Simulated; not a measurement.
InGa₂N₃: a bulk modulus from differences

The structure comes from a generated guess, relaxed at this level; another structure or a mixture of phases may lie lower.

Theory: DFT PBE, scalar-relativistic, plane waves, PAW. Plane waves to 420 eV, a 16×16×16 mesh through Γ for the 6-atom cell and 0.02 eV Gaussian smearing; no spin polarisation.

```
In Ga N
1.0
    -1.66072    1.66072    7.12029
     1.66072   -1.66072    7.12029
     1.66072    1.66072   -7.12029
In Ga N
1 2 3
Direct
  0.00000 0.00000 0.00000
  0.67283 0.67283 0.00000
  0.32717 0.32717 0.00000
  0.25000 0.75000 0.50000
  0.90346 0.40347 0.50000
  0.59654 0.09653 0.50000
```

The cell was set to several volumes, with shape and atoms relaxed at each where symmetry leaves them free. Pressure is positive in compression, and energies count from the lowest row.

```tsv
row	V (Å³/atom)	P (GPa)	ΔE (meV/atom)	gap on mesh (eV)
1	11.521	25.88	112.9	1.11
2	11.914	17.72	59.7	0.97
3	12.306	?	?	?
4	12.699	4.95	5.9	0.68
5	13.092	-0.01	0.0	0.54
6	13.485	-4.21	5.3	0.41
7	13.877	-7.77	20.1	0.27
8	14.401	-11.65	52.1	0.09
```

Q: Find B = −V·ΔP/ΔV from rows 4 and 6 and from rows 1 and 2, and from the two its slope B′ and its value B0 at zero pressure.

A: Rows 4 and 6 give −(12.699 + 13.485)/2 × (-4.21 − (4.95))/(13.485 − 12.699) = 152.6 GPa at a mean pressure of 0.37 GPa. Rows 1 and 2 give −(11.521 + 11.914)/2 × (17.72 − (25.88))/(11.914 − 11.521) = 243.3 GPa at a mean pressure of 21.80 GPa. So B′ = (243.3 − 152.6)/(21.80 − (0.37)) = 4.23 and B0 = 152.6 − 4.23 × (0.37) = 151.0 GPa. A third-order Birch–Murnaghan fit to all the energies gives B0 = 151.8 GPa and B′ = 4.5.

Q: Estimate the pressure and energy of row 3.

A: From row 5, V0 = 13.092 × (1 + (-0.01)/151.0) = 13.091 Å³/atom. Murnaghan's form P = (B0/B′)·[(V0/V)^B′ − 1] gives (151.0/4.23) × [(13.091/12.306)^4.23 − 1] = 10.67 GPa; the computed pressure is 10.81 GPa, so the estimate is off by -0.14 GPa. The work of compression from row 4, with the mean of the two pressures, gives ΔE = 5.9 + (10.67 + 4.95)/2 × (12.699 − 12.306)/160.2 × 1000 = 25.1 meV/atom (1 eV/Å³ = 160.2 GPa); the computed value is 25.0 meV/atom. Its gap on the mesh is 0.83 eV.

Kohn–Sham gaps at this level usually fall short of measured ones. All volumes keep the k mesh of the relaxed cell. A later test with randomly moved atoms came back to the same energy, though modes that don't fit the test's cell weren't probed.

The coordinates describe a zinc-blende-like stacking of In and Ga layers in which every atom is tetrahedrally bonded. Its stiffness comes from short, polar covalent bonds to nitrogen; the longer, weaker In–N bonds probably make it softer than GaN. Compression steepens the repulsion between neighbours, so the bulk modulus rises with pressure. That rise slows at higher pressure, which explains why the slope taken across a wide interval, 4.23, lies below the fitted 4.5, and why Murnaghan's form with constant B′ slightly underestimates the pressure of row 3.

The gap widens at every step of compression, from 0.09 to 1.11 eV. This suggests a conduction-band edge of antibonding cation-s and N-s character, as in the parent nitrides, which shorter bonds push up relative to the N-p valence states. The trend supports a gap that is sensitive to volume, but the compressed rows don't show that the tetrahedral network would survive there, since both InN and GaN turn to six-coordinate rock salt under sufficient pressure.

Wall-clock times with 6 atoms in the input, where recorded: PBE cell relaxation, 36 s; PBE fixed-volume relaxation (7 runs), 38 to 55 s each. They ran on 4 threads of Intel Xeon Platinum 8375C (Ice Lake). Launch command: `dft run input.yaml --threads 4 --pin off --max-ram 8192MiB --backend cpu --events-out ev --progress --plain --runs-dir out`. Each time covers all that its run computed. The hosts were shared with other jobs. The program was a development build.
